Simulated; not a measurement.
# BaThO3 (perovskite): zero-pressure volume and bulk modulus with PBE + D3(BJ)

What volume and stiffness does PBE + D3(BJ) give for BaThO3 (perovskite)?

Method: DFT PBE + D3(BJ), scalar-relativistic, plane waves, PAW.

**1. The structure to begin with**

Symmetry: Pm-3m, No. 221, cubic system. The conventional cell has a = 4.480 Å, b = 4.480 Å, c = 4.480 Å, α = 90.00°, β = 90.00°, γ = 90.00°. Ba (site symmetry m-3m) is surrounded by 12 O at 3.17 Å. Th (site symmetry m-3m) has 6 O at 2.24 Å as nearest neighbours. Around O (site symmetry 4/mmm) lie 2 Th at 2.24 Å and 4 Ba at 3.17 Å.

Structure file:

```
Ba Th O
1.0
     4.48000    0.00000    0.00000
     0.00000    4.48000    0.00000
     0.00000    0.00000    4.48000
Ba Th O
1 1 3
Direct
  0.00000 0.00000 0.00000
  0.50000 0.50000 0.50000
  0.00000 0.50000 0.50000
  0.50000 0.50000 0.00000
  0.50000 0.00000 0.50000
```

At PBE, an earlier run found 9.69 GPa for this cell of 17.983 Å³/atom (6×6×6 mesh), mesh gap 3.00 eV. The cell is compressed at this level.

**2. At the given cell**

input.yaml

```yaml
crystal:
  lattice:
    - [4.4800017937, 0.0, 0.0]
    - [0.0, 4.4800017937, 0.0]
    - [0.0, 0.0, 4.4800017937]
  atoms:
    - { symbol: Ba, position: [0.0, 0.0, 0.0] }
    - { symbol: Th, position: [0.5, 0.5, 0.5] }
    - { symbol: O, position: [0.0, 0.5, 0.5] }
    - { symbol: O, position: [0.5, 0.5, 0.0] }
    - { symbol: O, position: [0.5, 0.0, 0.5] }
basis:
  ecutwfc: 420
  ecutrho_ratio: 4
kpoints:
  mp_grid: { grid: [6, 6, 6] }
hamiltonian:
  xc: pbe
  dispersion: d3bj
scf:
  occupations: { method: gaussian, width: 0.05 }
output:
  forces: true
  stress: true
  eigenvalues: true
```

On the command line:

```console
> dft run input.yaml --threads 8 --pin off --max-ram 12288MiB --backend cpu --events-out ev --progress --plain --runs-dir out
```

The log of the run (excerpt; [...] marks lines left out):

```text
Warning: RAYON_NUM_THREADS=8 ignored (pool sized by the plan → 8); use --threads N
[...]
Pseudopotentials: kind: paw
Pseudopotential: Ba, paw, valence charge 10, recommended cutoff 420 eV (normal), Ba.paw
Pseudopotential: Th, paw, valence charge 12, recommended cutoff 420 eV (normal), Th.paw
Pseudopotential: O, paw, valence charge 6, recommended cutoff 420 eV (normal), O.paw
Functional definition: PBE
[...]
Crystal: 5 atoms, lattice volume = 89.916 Å³
Basis set: ecut = 420 eV, 1791 PW (Γ), exchange–correlation on 60×60×60 points (8 copies of the dense FFT grid, shifted against one another)
Bands: 25, of which v1, the nominal top of the filled ones, is band 20 counted from 1 (19 counted from 0)
Symmetry: 48 space group operations
Space group: Pm-3m (ITA 221), of the structure as read, at distance tolerance 4.5e-5 Å
k-points: 20 of 216
[...]
SCF iter   1: F=—  HF=-20895.368014 eV  |F-HF|=—  |Δ(HF+E_count)|=         —  Δρ=1.71e-3  dr2=7.73e-4  ethr=1.77e-3  ⟨swp⟩=7.0  Hψ=2767  notcnv=0
[...]
SCF iter   8: F=-20895.369869 eV  HF=-20895.369869 eV  |F-HF|=3.53e-8  |Δ(HF+E_count)|=   3.89e-8  Δρ=5.73e-6  dr2=4.08e-8  ethr=2.50e-10  ⟨swp⟩=9.1  Hψ=2409  notcnv=0
[...]
SCF converged after 8 iterations
Free energy (F): -20895.369869 eV
[...]
E sigma→0 (E₀):  -20895.369869 eV
Fermi energy:    11.817885 eV
[...]
--- Forces (eV/Å), atoms counted from 1 ---
  atom   1  Ba    -0.00000000     0.00000000    -0.00000000
  atom   2  Th     0.00000000    -0.00000000     0.00000000
  atom   3  O      0.00000000     0.00000000     0.00000000
  atom   4  O     -0.00000000     0.00000000     0.00000000
  atom   5  O     -0.00000000    -0.00000000     0.00000000
[...]
--- Stress (GPa, compression-positive) ---
        7.614462       0.000000       0.000000
       -0.000000       7.614462       0.000000
        0.000000       0.000000       7.614462
  P = ⅓ Tr σ = 7.6145 GPa (76.145 kbar)
--- Band table (eV; the first three rows and the last of 20) ---
  k-point 0: bands = ["-25.7583", "-16.9241", "-6.5421", "-6.5421", "-6.2850", "-4.8042", "-4.8042", "-4.8042", "-1.9556", "-1.9556", "-1.9556", "8.1299", "8.1299", "8.1299", "8.2010", "8.2010", "8.2010", "10.3200", "10.3200", "10.3200", "13.3154", "13.3154", "13.5415", "13.8145", "13.8145"]
[...]
```

Run time: 0.68 s. Hardware: 8 threads of Arm Neoverse V1, shared host; peak memory 0.48 GiB.

Result: volume 17.983 Å³/atom, pressure 7.61 GPa, gap on the mesh 3.00 eV.

**3. Stepping to 18.896 Å³/atom**

Changes to input.yaml since step 2:

```diff
@@ -2,5 +2,5 @@
   lattice:
-    - [4.4800017937, 0.0, 0.0]
-    - [0.0, 4.4800017937, 0.0]
-    - [0.0, 0.0, 4.4800017937]
+    - [4.5545603004, 0.0, 0.0]
+    - [0.0, 4.5545603004, 0.0]
+    - [0.0, 0.0, 4.5545603004]
   atoms:
```

On the command line:

```console
> dft run input.yaml --threads 8 --pin off --max-ram 12288MiB --backend cpu --events-out ev --progress --plain --runs-dir out
```

The log of the run (excerpt; [...] marks lines left out):

```text
Warning: RAYON_NUM_THREADS=8 ignored (pool sized by the plan → 8); use --threads N
[...]
[... 5 set-up lines as earlier in the session ...]
[...]
Crystal: 5 atoms, lattice volume = 94.480 Å³
Basis set: ecut = 420 eV, 1839 PW (Γ), exchange–correlation on 64×64×64 points (8 copies of the dense FFT grid, shifted against one another)
Bands: 25, of which v1, the nominal top of the filled ones, is band 20 counted from 1 (19 counted from 0)
[... 1 set-up line as earlier in the session ...]
Space group: Pm-3m (ITA 221), of the structure as read, at distance tolerance 4.6e-5 Å
k-points: 20 of 216
[...]
SCF iter   1: F=—  HF=-20895.489303 eV  |F-HF|=—  |Δ(HF+E_count)|=         —  Δρ=1.71e-3  dr2=9.27e-4  ethr=1.77e-3  ⟨swp⟩=7.0  Hψ=2775  notcnv=0
[...]
SCF iter   9: F=-20895.490554 eV  HF=-20895.490554 eV  |F-HF|=1.51e-8  |Δ(HF+E_count)|=   2.48e-8  Δρ=3.62e-6  dr2=1.76e-8  ethr=2.50e-10  ⟨swp⟩=9.3  Hψ=2214  notcnv=0
[...]
SCF converged after 9 iterations
Free energy (F): -20895.490554 eV
[...]
E sigma→0 (E₀):  -20895.490554 eV
Fermi energy:    11.044777 eV
[...]
--- Forces (eV/Å), atoms counted from 1 ---
  atom   1  Ba    -0.00000000     0.00000000    -0.00000000
  atom   2  Th     0.00000000     0.00000000    -0.00000000
  atom   3  O      0.00000000     0.00000000     0.00000000
  atom   4  O     -0.00000000    -0.00000000     0.00000000
  atom   5  O      0.00000000    -0.00000000     0.00000000
[...]
--- Stress (GPa, compression-positive) ---
        1.090323       0.000000       0.000000
        0.000000       1.090323       0.000000
        0.000000       0.000000       1.090323
  P = ⅓ Tr σ = 1.0903 GPa (10.903 kbar)
--- Band table (eV; the first three rows and the last of 20) ---
[... band rows left out ...]
[...]
```

Run time: 0.72 s. Hardware: 8 threads of Arm Neoverse V1, shared host; peak memory 0.5 GiB.

Result: volume 18.896 Å³/atom, pressure 1.09 GPa, mesh gap 3.22 eV.

**4. Stepping to 19.076 Å³/atom**

Changes to input.yaml since step 3:

```diff
@@ -2,5 +2,5 @@
   lattice:
-    - [4.5545603004, 0.0, 0.0]
-    - [0.0, 4.5545603004, 0.0]
-    - [0.0, 0.0, 4.5545603004]
+    - [4.5689581323, 0.0, 0.0]
+    - [0.0, 4.5689581323, 0.0]
+    - [0.0, 0.0, 4.5689581323]
   atoms:
```

On the command line:

```console
> dft run input.yaml --threads 8 --pin off --max-ram 12288MiB --backend cpu --events-out ev --progress --plain --runs-dir out
```

The log of the run (excerpt; [...] marks lines left out):

```text
Warning: RAYON_NUM_THREADS=8 ignored (pool sized by the plan → 8); use --threads N
[...]
[... 5 set-up lines as earlier in the session ...]
[...]
Crystal: 5 atoms, lattice volume = 95.379 Å³
Basis set: ecut = 420 eV, 1863 PW (Γ), exchange–correlation on 64×64×64 points (8 copies of the dense FFT grid, shifted against one another)
Bands: 25, of which v1, the nominal top of the filled ones, is band 20 counted from 1 (19 counted from 0)
[... 2 set-up lines as earlier in the session ...]
k-points: 20 of 216
[...]
SCF iter   1: F=—  HF=-20895.492260 eV  |F-HF|=—  |Δ(HF+E_count)|=         —  Δρ=1.72e-3  dr2=9.82e-4  ethr=1.77e-3  ⟨swp⟩=7.0  Hψ=2769  notcnv=0
[...]
SCF iter   9: F=-20895.493440 eV  HF=-20895.493440 eV  |F-HF|=2.48e-8  |Δ(HF+E_count)|=   4.32e-8  Δρ=4.61e-6  dr2=2.89e-8  ethr=2.50e-10  ⟨swp⟩=9.6  Hψ=2297  notcnv=0
[...]
SCF converged after 9 iterations
Free energy (F): -20895.493440 eV
[...]
E sigma→0 (E₀):  -20895.493440 eV
Fermi energy:    10.881494 eV
[...]
--- Forces (eV/Å), atoms counted from 1 ---
  atom   1  Ba    -0.00000000    -0.00000000    -0.00000000
  atom   2  Th     0.00000000     0.00000000     0.00000000
  atom   3  O      0.00000000    -0.00000000    -0.00000000
  atom   4  O      0.00000000     0.00000000     0.00000000
  atom   5  O     -0.00000000    -0.00000000     0.00000000
[...]
--- Stress (GPa, compression-positive) ---
       -0.017855       0.000000       0.000000
       -0.000000      -0.017855       0.000000
        0.000000       0.000000      -0.017855
  P = ⅓ Tr σ = -0.0179 GPa (-0.179 kbar)
--- Band table (eV; the first three rows and the last of 20) ---
[... band rows left out ...]
[...]
```

Run time: 0.71 s. Hardware: 8 threads of Arm Neoverse V1, shared host; peak memory 0.51 GiB.

Result: volume 19.076 Å³/atom, pressure -0.02 GPa, gap on the mesh 3.22 eV.

**5. Volume × 0.98 of the new zero**

Changes to input.yaml since step 4:

```diff
@@ -2,5 +2,5 @@
   lattice:
-    - [4.5689581323, 0.0, 0.0]
-    - [0.0, 4.5689581323, 0.0]
-    - [0.0, 0.0, 4.5689581323]
+    - [4.5382930598, 0.0, 0.0]
+    - [0.0, 4.5382930598, 0.0]
+    - [0.0, 0.0, 4.5382930598]
   atoms:
```

On the command line:

```console
> dft run input.yaml --threads 8 --pin off --max-ram 12288MiB --backend cpu --events-out ev --progress --plain --runs-dir out
```

The log of the run (excerpt; [...] marks lines left out):

```text
Warning: RAYON_NUM_THREADS=8 ignored (pool sized by the plan → 8); use --threads N
[...]
[... 5 set-up lines as earlier in the session ...]
[...]
Crystal: 5 atoms, lattice volume = 93.471 Å³
Basis set: ecut = 420 eV, 1839 PW (Γ), exchange–correlation on 64×64×64 points (8 copies of the dense FFT grid, shifted against one another)
Bands: 25, of which v1, the nominal top of the filled ones, is band 20 counted from 1 (19 counted from 0)
[... 2 set-up lines as earlier in the session ...]
k-points: 20 of 216
[...]
SCF iter   1: F=—  HF=-20895.478578 eV  |F-HF|=—  |Δ(HF+E_count)|=         —  Δρ=1.72e-3  dr2=8.95e-4  ethr=1.77e-3  ⟨swp⟩=7.1  Hψ=2770  notcnv=0
[...]
SCF iter   8: F=-20895.479822 eV  HF=-20895.479822 eV  |F-HF|=7.97e-8  |Δ(HF+E_count)|=   6.84e-8  Δρ=8.50e-6  dr2=9.34e-8  ethr=2.50e-10  ⟨swp⟩=8.6  Hψ=2578  notcnv=0
[...]
SCF converged after 8 iterations
Free energy (F): -20895.479822 eV
[...]
E sigma→0 (E₀):  -20895.479822 eV
Fermi energy:    11.212894 eV
[...]
--- Forces (eV/Å), atoms counted from 1 ---
  atom   1  Ba    -0.00000000     0.00000000     0.00000000
  atom   2  Th     0.00000000    -0.00000000     0.00000000
  atom   3  O      0.00000000     0.00000000     0.00000000
  atom   4  O      0.00000000     0.00000000     0.00000000
  atom   5  O      0.00000000    -0.00000000    -0.00000000
[...]
--- Stress (GPa, compression-positive) ---
        2.399590       0.000000      -0.000000
       -0.000000       2.399590       0.000000
        0.000000       0.000000       2.399590
  P = ⅓ Tr σ = 2.3996 GPa (23.996 kbar)
--- Band table (eV; the first three rows and the last of 20) ---
[... band rows left out ...]
[...]
```

Wall time 0.69 s (8 threads of Arm Neoverse V1, shared host); peak memory 0.5 GiB.

Result: volume 18.694 Å³/atom, pressure 2.40 GPa, gap on the mesh 3.18 eV.

**6. Volume × 1.02 of the new zero**

Changes to input.yaml since step 5:

```diff
@@ -2,5 +2,5 @@
   lattice:
-    - [4.5382930598, 0.0, 0.0]
-    - [0.0, 4.5382930598, 0.0]
-    - [0.0, 0.0, 4.5382930598]
+    - [4.599217015, 0.0, 0.0]
+    - [0.0, 4.599217015, 0.0]
+    - [0.0, 0.0, 4.599217015]
   atoms:
```

On the command line:

```console
> dft run input.yaml --threads 8 --pin off --max-ram 12288MiB --backend cpu --events-out ev --progress --plain --runs-dir out
```

The log of the run (excerpt; [...] marks lines left out):

```text
Warning: RAYON_NUM_THREADS=8 ignored (pool sized by the plan → 8); use --threads N
[...]
[... 5 set-up lines as earlier in the session ...]
[...]
Crystal: 5 atoms, lattice volume = 97.286 Å³
Basis set: ecut = 420 eV, 1935 PW (Γ), exchange–correlation on 64×64×64 points (8 copies of the dense FFT grid, shifted against one another)
Bands: 25, of which v1, the nominal top of the filled ones, is band 20 counted from 1 (19 counted from 0)
[... 2 set-up lines as earlier in the session ...]
k-points: 20 of 216
[...]
SCF iter   1: F=—  HF=-20895.478889 eV  |F-HF|=—  |Δ(HF+E_count)|=         —  Δρ=1.72e-3  dr2=1.09e-3  ethr=1.77e-3  ⟨swp⟩=7.0  Hψ=2753  notcnv=0
[...]
SCF iter   9: F=-20895.480062 eV  HF=-20895.480062 eV  |F-HF|=1.75e-8  |Δ(HF+E_count)|=   2.44e-8  Δρ=3.84e-6  dr2=2.05e-8  ethr=2.50e-10  ⟨swp⟩=9.8  Hψ=2243  notcnv=0
[...]
SCF converged after 9 iterations
Free energy (F): -20895.480062 eV
[...]
E sigma→0 (E₀):  -20895.480062 eV
Fermi energy:    10.546443 eV
[...]
--- Forces (eV/Å), atoms counted from 1 ---
  atom   1  Ba    -0.00000000     0.00000000     0.00000000
  atom   2  Th     0.00000000    -0.00000000     0.00000000
  atom   3  O      0.00000000     0.00000000     0.00000000
  atom   4  O      0.00000000     0.00000000     0.00000000
  atom   5  O     -0.00000000    -0.00000000     0.00000000
[...]
--- Stress (GPa, compression-positive) ---
       -2.200460       0.000000       0.000000
        0.000000      -2.200460       0.000000
        0.000000       0.000000      -2.200460
  P = ⅓ Tr σ = -2.2005 GPa (-22.005 kbar)
--- Band table (eV; the first three rows and the last of 20) ---
[... band rows left out ...]
[...]
```

It took 0.73 s on 8 threads of Arm Neoverse V1, shared host; peak memory 0.51 GiB.

This gives: volume 19.457 Å³/atom, pressure -2.20 GPa, mesh gap 3.21 eV.

**7. Volume × 0.96 of the new zero**

Changes to input.yaml since step 6:

```diff
@@ -2,5 +2,5 @@
   lattice:
-    - [4.599217015, 0.0, 0.0]
-    - [0.0, 4.599217015, 0.0]
-    - [0.0, 0.0, 4.599217015]
+    - [4.5072078852, 0.0, 0.0]
+    - [0.0, 4.5072078852, 0.0]
+    - [0.0, 0.0, 4.5072078852]
   atoms:
```

On the command line:

```console
> dft run input.yaml --threads 8 --pin off --max-ram 12288MiB --backend cpu --events-out ev --progress --plain --runs-dir out
```

The log of the run (excerpt; [...] marks lines left out):

```text
Warning: RAYON_NUM_THREADS=8 ignored (pool sized by the plan → 8); use --threads N
[...]
[... 5 set-up lines as earlier in the session ...]
[...]
Crystal: 5 atoms, lattice volume = 91.564 Å³
Basis set: ecut = 420 eV, 1791 PW (Γ), exchange–correlation on 64×64×64 points (8 copies of the dense FFT grid, shifted against one another)
Bands: 25, of which v1, the nominal top of the filled ones, is band 20 counted from 1 (19 counted from 0)
[... 2 set-up lines as earlier in the session ...]
k-points: 20 of 216
[...]
SCF iter   1: F=—  HF=-20895.434123 eV  |F-HF|=—  |Δ(HF+E_count)|=         —  Δρ=1.77e-3  dr2=1.02e-3  ethr=1.77e-3  ⟨swp⟩=7.2  Hψ=2776  notcnv=0
[...]
SCF iter   7: F=-20895.435317 eV  HF=-20895.435317 eV  |F-HF|=5.06e-8  |Δ(HF+E_count)|=   9.35e-8  Δρ=7.97e-6  dr2=7.35e-8  ethr=2.50e-10  ⟨swp⟩=8.9  Hψ=2925  notcnv=0
[...]
SCF converged after 7 iterations
Free energy (F): -20895.435317 eV
[...]
E sigma→0 (E₀):  -20895.435317 eV
Fermi energy:    11.531353 eV
[...]
--- Forces (eV/Å), atoms counted from 1 ---
  atom   1  Ba    -0.00000000    -0.00000000    -0.00000000
  atom   2  Th     0.00000000     0.00000000     0.00000000
  atom   3  O      0.00000000    -0.00000000     0.00000000
  atom   4  O      0.00000000    -0.00000000    -0.00000000
  atom   5  O      0.00000000    -0.00000000     0.00000000
[...]
--- Stress (GPa, compression-positive) ---
        5.073921       0.000000      -0.000000
        0.000000       5.073921       0.000000
        0.000000       0.000000       5.073921
  P = ⅓ Tr σ = 5.0739 GPa (50.739 kbar)
--- Band table (eV; the first three rows and the last of 20) ---
[... band rows left out ...]
[...]
```

Wall time 0.68 s (8 threads of Arm Neoverse V1, shared host); peak memory 0.49 GiB.

Read off: volume 18.313 Å³/atom, pressure 5.07 GPa, gap on the mesh 3.09 eV.

**8. Volume × 1.04 of the new zero**

Changes to input.yaml since step 7:

```diff
@@ -2,5 +2,5 @@
   lattice:
-    - [4.5072078852, 0.0, 0.0]
-    - [0.0, 4.5072078852, 0.0]
-    - [0.0, 0.0, 4.5072078852]
+    - [4.6290828974, 0.0, 0.0]
+    - [0.0, 4.6290828974, 0.0]
+    - [0.0, 0.0, 4.6290828974]
   atoms:
```

On the command line:

```console
> dft run input.yaml --threads 8 --pin off --max-ram 12288MiB --backend cpu --events-out ev --progress --plain --runs-dir out
```

The log of the run (excerpt; [...] marks lines left out):

```text
Warning: RAYON_NUM_THREADS=8 ignored (pool sized by the plan → 8); use --threads N
[...]
[... 5 set-up lines as earlier in the session ...]
[...]
Crystal: 5 atoms, lattice volume = 99.194 Å³
Basis set: ecut = 420 eV, 1935 PW (Γ), exchange–correlation on 64×64×64 points (8 copies of the dense FFT grid, shifted against one another)
Bands: 25, of which v1, the nominal top of the filled ones, is band 20 counted from 1 (19 counted from 0)
[... 2 set-up lines as earlier in the session ...]
k-points: 20 of 216
[...]
SCF iter   1: F=—  HF=-20895.440890 eV  |F-HF|=—  |Δ(HF+E_count)|=         —  Δρ=1.70e-3  dr2=1.18e-3  ethr=1.77e-3  ⟨swp⟩=7.1  Hψ=2764  notcnv=0
[...]
SCF iter   9: F=-20895.442117 eV  HF=-20895.442118 eV  |F-HF|=1.77e-8  |Δ(HF+E_count)|=   2.22e-8  Δρ=3.80e-6  dr2=2.06e-8  ethr=2.50e-10  ⟨swp⟩=6.0  Hψ=1950  notcnv=0
[...]
SCF converged after 9 iterations
Free energy (F): -20895.442117 eV
[...]
E sigma→0 (E₀):  -20895.442117 eV
Fermi energy:    10.226150 eV
[...]
--- Forces (eV/Å), atoms counted from 1 ---
  atom   1  Ba    -0.00000000    -0.00000000    -0.00000000
  atom   2  Th     0.00000000     0.00000000    -0.00000000
  atom   3  O      0.00000000     0.00000000     0.00000000
  atom   4  O      0.00000000    -0.00000000    -0.00000000
  atom   5  O      0.00000000    -0.00000000     0.00000000
[...]
--- Stress (GPa, compression-positive) ---
       -4.169295       0.000000       0.000000
        0.000000      -4.169295       0.000000
        0.000000       0.000000      -4.169295
  P = ⅓ Tr σ = -4.1693 GPa (-41.693 kbar)
--- Band table (eV; the first three rows and the last of 20) ---
[... band rows left out ...]
[...]
```

Run time: 0.7 s. Hardware: 8 threads of Arm Neoverse V1, shared host; peak memory 0.51 GiB.

This gives: volume 19.839 Å³/atom, pressure -4.17 GPa, gap on the mesh 3.20 eV.

**9. Energy and pressure against volume**

Energies have the smearing extrapolated to zero and count from the lowest point.

```csv
volume (Å³/atom),energy (meV/atom),pressure (GPa)
18.313,11.62,5.07
18.694,2.72,2.40
19.076,0.00,-0.02
19.457,2.68,-2.20
19.839,10.26,-4.17
```

volume (Å³/atom), energy (meV/atom) and a bar:
```
    18.31       11.6 ##############################
    18.69        2.7 #######
    19.08        0.0 
    19.46        2.7 #######
    19.84       10.3 ##########################
```

**10. Results**

| quantity | value |
| --- | --- |
| V0 | 19.070 Å³/atom |
| B0 | 115 GPa |
| gap on the mesh | 3.22 eV |
| dispersion energy | -217 meV/atom |
| time in all | 4.9 s |

PBE + D3(BJ) puts the minimum at 19.07 Å³/atom, +6.0 % from the cell given, which stood at 9.7 GPa under PBE, with a bulk modulus of 115 GPa. Spin–orbit coupling is left out, though the cell holds Th; in elements this heavy it can shift levels and gaps by tenths of an eV.
